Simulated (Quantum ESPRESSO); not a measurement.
# TaTe (Pm-3m) in Quantum ESPRESSO: equation of state, part 2 of 2

Quantum ESPRESSO 7.5. The steps go on from the part before.

**6. Single point, PBE, 24.13 Å³/atom**

The input, pw.in:

```
&CONTROL
  calculation = 'scf'
  prefix = 'pwscf'
  outdir = './tmp'
  pseudo_dir = './pseudo'
  tstress = .true.
  disk_io = 'nowf'
/
&SYSTEM
  ibrav = 0
  nat = 2
  ntyp = 2
  ecutwfc = 55
  ecutrho = 440
  nbnd = 16
  occupations = 'smearing'
  smearing = 'fd'
  degauss = 0.00367493
/
&ELECTRONS
  conv_thr = 4d-10
  electron_maxstep = 120
  mixing_beta = 0.5
/
ATOMIC_SPECIES
Ta   180.9479 Ta_pbe_v1.uspp.F.UPF
Te   127.6000 Te_pbe_v1.uspp.F.UPF
CELL_PARAMETERS angstrom
   3.6408995701    0.0000000000    0.0000000000
   0.0000000000    3.6408995701    0.0000000000
   0.0000000000    0.0000000000    3.6408995701
ATOMIC_POSITIONS crystal
Ta     0.0000000000    0.0000000000    0.0000000000
Te     0.5000000000    0.5000000000    0.5000000000
K_POINTS automatic
7 7 7 0 0 0
```

Potentials or basis: SSSP 1.3 efficiency PBE.

On the command line:

```bash
OMP_NUM_THREADS=1 pw.x -in pw.in > pw.out
```

pw.out:

```text
This program is part of the open-source Quantum ESPRESSO suite
     for quantum simulation of materials; please cite
         "P. Giannozzi et al., J. Phys.:Condens. Matter 21 395502 (2009);
         "P. Giannozzi et al., J. Phys.:Condens. Matter 29 465901 (2017);
         "P. Giannozzi et al., J. Chem. Phys. 152 154105 (2020);
     in publications or presentations arising from this work. More details at

     Message from routine setup:
     using ibrav=0 with symmetry is DISCOURAGED, use correct ibrav instead

     G-vector sticks info
     --------------------
     sticks:   dense  smooth     PW     G-vecs:    dense   smooth      PW
     Sum        1649     829    241                50685    17845    2945

     Using Slab Decomposition

     bravais-lattice index     =            0
     lattice parameter (alat)  =       6.8803  a.u.
     unit-cell volume          =     325.7037 (a.u.)^3
     number of atoms/cell      =            2
     number of atomic types    =            2
     number of electrons       =        19.00
     number of Kohn-Sham states=           16
     kinetic-energy cutoff     =      55.0000  Ry
     charge density cutoff     =     440.0000  Ry
     scf convergence threshold =      4.0E-10
     mixing beta               =       0.5000
     number of iterations used =            8  plain     mixing
     Exchange-correlation= SLA  PW   PBE  PBE
                           (   1   4   3   4   0   0   0)

     celldm(1)=   6.880303  celldm(2)=   0.000000  celldm(3)=   0.000000
     celldm(4)=   0.000000  celldm(5)=   0.000000  celldm(6)=   0.000000

     crystal axes: (cart. coord. in units of alat)
               a(1) = (   1.000000   0.000000   0.000000 )
               a(2) = (   0.000000   1.000000   0.000000 )
               a(3) = (   0.000000   0.000000   1.000000 )

     reciprocal axes: (cart. coord. in units 2 pi/alat)
               b(1) = (  1.000000  0.000000  0.000000 )
               b(2) = (  0.000000  1.000000  0.000000 )
               b(3) = (  0.000000  0.000000  1.000000 )

     PseudoPot. # 1 for Ta read from file:
     Ta_pbe_v1.uspp.F.UPF
     Pseudo is Ultrasoft + core correction, Zval = 13.0
     Generated by new atomic code, or converted to UPF format
     Using radial grid of  921 points,  7 beta functions with:
                l(1) =   0
                l(2) =   0
                l(3) =   1
                l(4) =   1
                l(5) =   2
                l(6) =   2
                l(7) =   3
     Q(r) pseudized with  6 coefficients,  rinner =    1.300   1.300   1.300
                                                       1.300   1.300   1.300
                                                       1.300

     PseudoPot. # 2 for Te read from file:
     Te_pbe_v1.uspp.F.UPF
     Pseudo is Ultrasoft + core correction, Zval =  6.0
     Generated by new atomic code, or converted to UPF format
     Using radial grid of  891 points,  5 beta functions with:
                l(1) =   0
                l(2) =   0
                l(3) =   1
                l(4) =   1
                l(5) =   2
     Q(r) pseudized with  6 coefficients,  rinner =    1.800   1.800   1.800
                                                       1.800   1.800

     atomic species   valence    mass     pseudopotential
     Ta               13.00   180.94790     Ta( 1.00)
     Te                6.00   127.60000     Te( 1.00)

     48 Sym. Ops., with inversion, found

   Cartesian axes

     site n.     atom                  positions (alat units)
         1        Ta     tau(   1) = (   0.0000000   0.0000000   0.0000000  )
         2        Te     tau(   2) = (   0.5000000   0.5000000   0.5000000  )

     number of k points=    20  Fermi-Dirac smearing, width (Ry)=  0.0037
                       cart. coord. in units 2pi/alat
        k(    1) = (   0.0000000   0.0000000   0.0000000), wk =   0.0058309
        k(    2) = (   0.0000000   0.0000000   0.1428571), wk =   0.0349854
        k(    3) = (   0.0000000   0.0000000   0.2857143), wk =   0.0349854
        k(    4) = (   0.0000000   0.0000000   0.4285714), wk =   0.0349854
        k(    5) = (   0.0000000   0.1428571   0.1428571), wk =   0.0699708
        k(    6) = (   0.0000000   0.1428571   0.2857143), wk =   0.1399417
[... 12 lines left out ...]
        k(   19) = (   0.2857143   0.4285714   0.4285714), wk =   0.1399417
        k(   20) = (   0.4285714   0.4285714   0.4285714), wk =   0.0466472

     Dense  grid:    50685 G-vectors     FFT dimensions: (  45,  45,  45)

     Smooth grid:    17845 G-vectors     FFT dimensions: (  36,  36,  36)

     Initial potential from superposition of free atoms

     starting charge      18.9987, renormalised to      19.0000

     negative rho (up, down):  9.723E-02 0.000E+00
     Starting wfcs are   17 randomized atomic wfcs

     Self-consistent Calculation

     iteration #  1     ecut=    55.00 Ry     beta= 0.50
     Davidson diagonalization with overlap
     ethr =  1.00E-02,  avg # of iterations =  4.0

     Threshold (ethr) on eigenvalues was too large:
     Diagonalizing with lowered threshold

     Davidson diagonalization with overlap
     ethr =  1.30E-04,  avg # of iterations =  3.8

     negative rho (up, down):  9.900E-02 0.000E+00
[... 67 lines left out ...]
     iteration #  9     ecut=    55.00 Ry     beta= 0.50
     Davidson diagonalization with overlap
     ethr =  4.46E-11,  avg # of iterations =  1.9

     negative rho (up, down):  1.012E-01 0.000E+00

     End of self-consistent calculation

          k = 0.0000 0.0000 0.0000 (  2205 PWs)   bands (ev):

   -56.5275 -22.8781 -22.8781 -22.8781  -1.1066  10.3433  10.3433  10.9796
    10.9796  10.9796  12.8322  13.5428  13.5428  13.5428  20.2086  20.2086
[... 93 lines left out ...]
   -56.5231 -22.9277 -22.9273 -22.9273   1.7338   7.0461   7.0461   7.3290
    12.6109  13.2427  13.2427  15.3335  15.3335  16.1844  16.8568  16.8568

     the Fermi energy is    12.5421 ev

!    total energy              =    -168.31163008 Ry
     estimated scf accuracy    <          7.9E-11 Ry
     smearing contrib. (-TS)   =      -0.00179428 Ry
     internal energy E=F+TS    =    -168.30983579 Ry

     The total energy is F=E-TS. E is the sum of the following terms:
     one-electron contribution =     -31.90639281 Ry
     hartree contribution      =      22.80132886 Ry
     xc contribution           =     -56.48429703 Ry
     ewald contribution        =    -102.72047482 Ry

     convergence has been achieved in   9 iterations

     Computing stress (Cartesian axis) and pressure

     negative rho (up, down):  1.012E-01 0.000E+00
          total   stress  (Ry/bohr**3)                   (kbar)     P=     -172.38
  -0.00117183   0.00000000   0.00000000         -172.38        0.00        0.00
   0.00000000  -0.00117183   0.00000000            0.00     -172.38        0.00
   0.00000000   0.00000000  -0.00117183            0.00        0.00     -172.38

=------------------------------------------------------------------------------=
   JOB DONE.
=------------------------------------------------------------------------------=
```

It took 25 s on 1 thread of Arm Neoverse V1, shared host; peak memory 0.36 GiB.

Results:

```
Free energy            : -2289.9964 eV
Pressure               : -17.2 GPa
Band gap on the k mesh : none (metal or under the smearing width)
```

**7. Single point, PBE, 24.61 Å³/atom**

Edit pw.in of step 6 so:

```diff
@@ -28,5 +28,5 @@
 CELL_PARAMETERS angstrom
-   3.6408995701    0.0000000000    0.0000000000
-   0.0000000000    3.6408995701    0.0000000000
-   0.0000000000    0.0000000000    3.6408995701
+   3.6645424376    0.0000000000    0.0000000000
+   0.0000000000    3.6645424376    0.0000000000
+   0.0000000000    0.0000000000    3.6645424376
 ATOMIC_POSITIONS crystal
```

On the command line:

```bash
OMP_NUM_THREADS=1 pw.x -in pw.in > pw.out
```

Run time: 26 s. Hardware: 1 thread of Arm Neoverse V1, shared host; peak memory 0.37 GiB.

It converged, with:

- Free energy: -2289.8918 eV
- Pressure: -18.2 GPa
- Band gap on the k mesh: none (metal or under the smearing width)

**8. Single point, PBE, 25.08 Å³/atom**

Edit pw.in of step 7 so:

```diff
@@ -28,5 +28,5 @@
 CELL_PARAMETERS angstrom
-   3.6645424376    0.0000000000    0.0000000000
-   0.0000000000    3.6645424376    0.0000000000
-   0.0000000000    0.0000000000    3.6645424376
+   3.6878841016    0.0000000000    0.0000000000
+   0.0000000000    3.6878841016    0.0000000000
+   0.0000000000    0.0000000000    3.6878841016
 ATOMIC_POSITIONS crystal
```

On the command line:

```bash
OMP_NUM_THREADS=1 pw.x -in pw.in > pw.out
```

Wall time 27 s (1 thread of Arm Neoverse V1, shared host); peak memory 0.37 GiB.

It converged, with:

| Property | Result |
| --- | --- |
| Free energy | -2289.7821 eV |
| Pressure | -19.0 GPa |
| Band gap on the k mesh | none (metal or under the smearing width) |

**9. Equation of state, PBE**

Potentials or basis: SSSP 1.3 efficiency PBE.

This step only gathers the single runs of the series.

What came out:

- Equilibrium volume: 20.17 Å³/atom (rough: see the caveat)
- Bulk modulus: 151 GPa (rough)

Energy against volume, from the lowest point:
```csv
volume (Å³/atom),energy (meV/atom)
22.239,0.00
22.713,36.74
23.186,78.27
23.659,123.95
24.132,173.20
24.605,225.51
25.079,280.35
```

Caveat: the minimum lies near or beyond the end of the volumes run. The run has no spin-orbit coupling, so splittings on Ta, Te are missing.
